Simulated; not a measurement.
A relaxed cell of Nb₂MoS₆ is given with its symmetry left out. The cell was found from a structure generator's guess, not taken from experiment.

Method: DFT PBE, scalar-relativistic, plane waves, PAW. Cutoff 420 eV, Γ-centred mesh, Gaussian smearing, no spin polarisation.

```xyz
9
Lattice="2.8716 -4.9737 0.0000 2.8716 4.9737 0.0000 -1.9189 0.0000 6.7716" Properties=species:S:1:pos:R:3 pbc="T T T"
Nb    2.8716    3.3156    0.0000
Nb    2.8716   -3.3156    0.0000
Mo    2.8716    0.0000    0.0000
S     0.0061    1.6394    5.2168
S     2.8458    0.0000    5.2172
S     0.0061   -1.6394    5.2168
S     3.8183    1.6394    1.5548
S     0.9786    0.0000    1.5544
S     3.8183   -1.6394    1.5548
```

The zero of energy is the elements' standard structures at the same level; no fitted shifts are applied.

Problem. Find its symmetry and describe it.

Solution. C2/m (No. 12). Conventional cell: a = 5.743 Å, b = 9.947 Å, c = 7.038 Å, β = 105.8°. Nb is surrounded by 6 S at 2.47 Å, 3 Mo at 3.32 Å and 3 Nb at 3.32 Å; around Mo lie 6 S at 2.45 Å and 6 Nb at 3.32 Å; around S on a site of symmetry 1 lie 1 Mo at 2.45 Å and 2 Nb at 2.47 Å; around S on a site of symmetry m lie 1 Mo at 2.45 Å and 2 Nb at 2.47 Å.

Problem. How far does it lie from the elements in energy?

Solution. −0.89 eV/atom. A negative formation energy is needed for stability but isn't enough: competing phases decide.

Problem. Is it a metal?

Solution. Yes, bands cross the Fermi level on the 8×8×6 mesh.

The last run used an 8×8×6 mesh (in the run's order of axes) for its 9-atom cell and Gaussian smearing of 0.10 eV. Weakly bound directions are ill-defined at this level, which has no dispersion term. The reference form of S is held partly by dispersion forces, which this level lacks. A later test with randomly moved atoms ended 10 meV/atom lower on a coarse mesh, in P1 at a loose tolerance, which is no clear verdict on its stability.

Wall times with 9 atoms in the input, where recorded: PBE single point, 44 s; PBE cell relaxation (2 runs), 2.8 to 5.2 min each. They ran on 4 threads of AMD EPYC (Zen 3). Launch command: `dft run input.yaml --threads 4 --pin off --max-ram 8192MiB --backend cpu --events-out ev --progress --plain --runs-dir out`. Each time covers all that its run computed. The hosts were shared, so the times are rough. The program was a development build.
